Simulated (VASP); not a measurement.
# Ni5C2 in VASP: a series of runs, part 2 of 2

VASP 6.6.1. Earlier steps stand in the parts before.

## (6) Single point, PBE+TS, collinear spin, ferromagnetic start

File INCAR:

```
PREC = Accurate
ENCUT = 520
EDIFF = 1E-7
ISMEAR = -1
SIGMA = 0.05
LREAL = False
LASPH = True
NELM = 120
ALGO = Normal
ISIF = 2
LWAVE = False
LCHARG = False
ISPIN = 2
MAGMOM = 1 1 1 1 1 0 0
LORBIT = 11
LMAXMIX = 4
GGA = PE
IVDW = 2
```

File KPOINTS:

```
Automatic mesh
0
Gamma
  12 12 1
```

File POSCAR:

```
Ni5C2
1.0
    2.4920000000      0.0000000000      0.0000000000
   -1.2460000000      2.1581353062      0.0000000000
    0.0000000000      0.0000000000     23.0860000000
Ni C
5 2
Direct
    0.0000000000      0.0000000000      0.2815559213
    0.3333333333      0.6666666667      0.3696612666
    0.6666666667      0.3333333333      0.4577666118
    0.0000000000      0.0000000000      0.5458719570
    0.3333333333      0.6666666667      0.6339773023
    0.3333333333      0.6666666667      0.7184440787
    0.6666666667      0.3333333333      0.7184440787
```

Potentials or basis: VASP PAW PBE potentials, release 64 (Ni, C).

Run with:

```
$ cat potpaw_PBE.64/Ni/POTCAR potpaw_PBE.64/C/POTCAR > POTCAR
$ mpirun -np 1 vasp_std > vasp.out
```

OUTCAR:

```text
PREC = Accurate
   ENCUT = 520
   EDIFF = 1E-7
   ISMEAR = -1
   LREAL = False
   LASPH = True
   NELM = 120
   ISIF = 2
   ISPIN = 2
   LORBIT = 11
   GGA = PE
   IVDW = 2
  IVDW =   2

 ion  position               nearest neighbor table
   1  0.000  0.000  0.282-   2 2.49   2 2.49   2 2.49
   2  0.333  0.667  0.370-   3 2.49   3 2.49   3 2.49   1 2.49   1 2.49   1 2.49
   3  0.667  0.333  0.458-   2 2.49   2 2.49   4 2.49   4 2.49   4 2.49   2 2.49
   4  0.000  0.000  0.546-   3 2.49   3 2.49   3 2.49   5 2.49   5 2.49   5 2.49
   5  0.333  0.667  0.634-   6 1.95   7 2.42   7 2.42   7 2.42   4 2.49   4 2.49   4 2.49
   6  0.333  0.667  0.718-   7 1.44   7 1.44   7 1.44   5 1.95
[... 1776 lines left out ...]
     -0.00000      1.43876      8.53400         0.000000     -0.000000      0.118051
      1.24600      0.71938     10.56800        -0.000000     -0.000000      0.029130
      0.00000      0.00000     12.60200        -0.000000      0.000000     -0.166564
     -0.00000      1.43876     14.63600        -0.000000      0.000000     -1.324922
     -0.00000      1.43876     16.58600        -0.000000      0.000000      0.871000
      1.24600      0.71938     16.58600        -0.000000      0.000000      0.012291
 -----------------------------------------------------------------------------------
    total drift:                                0.000001     -0.000001      0.000075

  FREE ENERGIE OF THE ION-ELECTRON SYSTEM (eV)
  ---------------------------------------------------
  free  energy   TOTEN  =       -48.3405198196 eV

  energy  without entropy=      -48.2590075565  energy(sigma->0) =      -48.29976369

 total charge

# of ion       s       p       d       tot
------------------------------------------
    1        0.486   0.378   8.303   9.167
    2        0.491   0.491   8.309   9.291
    3        0.495   0.494   8.310   9.299
    4        0.495   0.499   8.308   9.301
    5        0.471   0.531   8.435   9.437
    6        0.851   1.811   0.000   2.661
    7        0.854   1.756   0.000   2.610
--------------------------------------------------
tot          4.142   5.959  41.665  51.766

 magnetization (x)

# of ion       s       p       d       tot
------------------------------------------
    1       -0.007  -0.024   0.692   0.662
    2       -0.007  -0.025   0.713   0.681
    3       -0.006  -0.024   0.669   0.638
    4       -0.005  -0.020   0.603   0.578
    5       -0.006  -0.018   0.465   0.441
    6       -0.002  -0.015   0.000  -0.017
    7        0.003   0.030   0.000   0.033
--------------------------------------------------
tot         -0.030  -0.097   3.143   3.016
```

OSZICAR:

```text
N       E                     dE             d eps       ncg     rms          rms(c)
DAV:   1     0.470209876035E+03    0.47021E+03   -0.26780E+04  2812   0.184E+03
DAV:   2     0.702791533731E+01   -0.46318E+03   -0.43942E+03  2882   0.393E+02
DAV:   3    -0.476568484552E+02   -0.54685E+02   -0.50560E+02  3427   0.161E+02
[... 40 lines left out ...]
DAV:  44    -0.444207272379E+02   -0.72396E-04   -0.29124E-06  3073   0.166E-02    0.483E-03
DAV:  45    -0.444207750668E+02   -0.47829E-04   -0.19797E-06  2810   0.122E-02    0.556E-03
DAV:  46    -0.444207923080E+02   -0.17241E-04   -0.43544E-07  2343   0.540E-03    0.494E-03
DAV:  47    -0.444207961659E+02   -0.38580E-05   -0.37579E-07  2111   0.466E-03    0.305E-03
DAV:  48    -0.444207969129E+02   -0.74703E-06   -0.14591E-07  1987   0.272E-03    0.118E-03
DAV:  49    -0.444207970110E+02   -0.98027E-07   -0.28713E-08  1762   0.125E-03
   1 F= -.48340520E+02 E0= -.48299764E+02  d E =-.815123E-01  mag=     2.9618
```

It took 10 min on 1 thread of Intel Xeon Platinum 8488C (Sapphire Rapids), shared host; peak memory 0.37 GiB.

Results:

```
Free energy                                           : -48.3405 eV
Largest force                                         : 1.325 eV/Å
Band gap on the k mesh                                : none (metal or under the smearing width)
Net moment                                            : 2.96 μB per cell
Site moments                                          : Ni +0.66, +0.68, +0.64, +0.58, +0.44; C -0.02, +0.03 μB
Valence electrons inside the program's atomic spheres : Ni 9.17, 9.29, 9.30, 9.44; C 2.66, 2.61
Hirshfeld charges                                     : Ni -0.01, +0.00, +0.06; C -0.05, -0.01 e
Dispersion energy per atom                            : -0.560 eV
```

Forces in eV/Å, atoms in the order of the input:
```
Ni   0.000  0.000  0.461
Ni   0.000  0.000  0.118
Ni   0.000  0.000  0.029
Ni   0.000  0.000 -0.167
Ni   0.000  0.000 -1.325
C    0.000  0.000  0.871
C    0.000  0.000  0.012
```

Levels at points of the mesh, in eV from the Fermi level:
Spin up:
```csv
k point,band 29,band 30,band 31,band 32,band 33,band 34
"(0.00, 0.00, 0.00)",-1.08,-0.78,-0.78,-0.63,-0.63,-0.10
"(0.50, 0.00, 0.00)",-0.40,-0.08,0.99,1.89,2.39,2.58
```
Spin down:
| k point | band 24 | band 25 | band 26 | band 27 | band 28 | band 29 | band 30 | band 31 |
| --- | --- | --- | --- | --- | --- | --- | --- | --- |
| (0.00, 0.00, 0.00) | -0.80 | -0.80 | -0.67 | -0.67 | -0.47 | -0.47 | -0.14 | -0.14 |
| (0.50, 0.00, 0.00) | 0.04 | 0.12 | 0.18 | 0.22 | 0.31 | 0.39 | 0.43 | 1.26 |

Caveat: atom-pairwise D2, TS and ULG terms overbind metals.

## (7) Overview

| level | potentials or basis | gap on the mesh (eV) | moment (μB) | largest force (eV/Å) |
| --- | --- | --- | --- | --- |
| LDA | VASP PAW LDA potentials, release 64 (Ni, C) | none | 2.64 | 0.93 |
| PBE | VASP PAW PBE potentials, release 64 (Ni, C) | none | 2.96 | 1.03 |
| PBE+D3(BJ) | VASP PAW PBE potentials, release 64 (Ni, C) | none | 2.96 | 1.10 |
| PBE+D4 | VASP PAW PBE potentials, release 64 (Ni, C) | none | 2.96 | 1.10 |
| PBE+TS | VASP PAW PBE potentials, release 64 (Ni, C) | none | 2.96 | 1.32 |

Alike in all rows: task single point; spin collinear, ferromagnetic start; cell as given; k mesh 12 × 12 × 1; cutoff (eV) 520; smearing fermi-dirac 0.05 eV.

Caveats: atom-pairwise D2, TS and ULG terms overbind metals (some runs).

Absolute energies hang on the potentials; compare differences alone.
